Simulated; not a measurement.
# CaCl2: a single-point run

Wanted: a converged single-point run for CaCl2, and a check of what comes out. The structure is shown as the input types it. The cell is built on a prototype (fluorite) and needn't be the phase found in nature.

Computed with an electronic-structure code (density functional or hybrid calculation with the settings of its input, plane waves, unless a step's input says otherwise).

4 further runs of the same task are left out: 4 that didn't finish.

## 1. The starting structure

It takes space group Fm-3m (No. 225, cubic). The conventional cell has a = 6.701 Å, b = 6.701 Å, c = 6.701 Å, α = 90.00°, β = 90.00°, γ = 90.00°. Around Ca (site symmetry m-3m) lie 8 Cl at 2.90 Å. Cl (site symmetry -43m) is surrounded by 4 Ca at 2.90 Å.

Coordinates:

```cif
data_structure
_symmetry_space_group_name_H-M 'Fm-3m'
_symmetry_Int_Tables_number 225
_cell_length_a 6.7008
_cell_length_b 6.7008
_cell_length_c 6.7008
_cell_angle_alpha 90.000
_cell_angle_beta 90.000
_cell_angle_gamma 90.000
_cell_volume 300.87
loop_
_atom_site_label
_atom_site_type_symbol
_atom_site_symmetry_multiplicity
_atom_site_Wyckoff_symbol
_atom_site_fract_x
_atom_site_fract_y
_atom_site_fract_z
_atom_site_occupancy
Ca1 Ca 4 a 0.00000 0.00000 0.00000 1
Cl1 Cl 8 c 0.25000 0.75000 0.75000 1
```

## 2. The calculation

File input.yaml:

```yaml
crystal:
  lattice:
    - [0.0, 3.3503928114, 3.3503928114]
    - [3.3503928114, 0.0, 3.3503928114]
    - [3.3503928114, 3.3503928114, 0.0]
  atoms:
    - { symbol: Ca, position: [0.0, 0.0, 0.0] }
    - { symbol: Cl, position: [0.25, 0.25, 0.25] }
    - { symbol: Cl, position: [0.75, 0.75, 0.75] }
kpoints:
  mp_grid: { grid: [4, 4, 4] }
hamiltonian:
  xc: r2scan
scf:
  occupations: { method: gaussian, width: 1.5 }
  n_extra_bands: 4
output:
  forces: true
  stress: true
  eigenvalues: true
```

Started as:

```console
dft run input.yaml --threads 4 --pin off --max-ram 3686MiB --backend cpu --events-out ev --progress --plain --runs-dir out
```

Q: Will this input give a usable result? If not, why, and what should change?

This run ends as converged. That alone doesn't make the input a sound one.

Look at the input: scf.occupations.width is 1.5. The width is far wider than usual, so occupations near the Fermi level are blurred and the entropy term grows.

Run again and compare: set scf.occupations.width to 0.001.

Of two timed runs behind this (inputs of 3 atoms), the shorter took 2.2 s of wall time and the longer 2.3 s, on 4 threads (processor not recorded). The program was a development build.
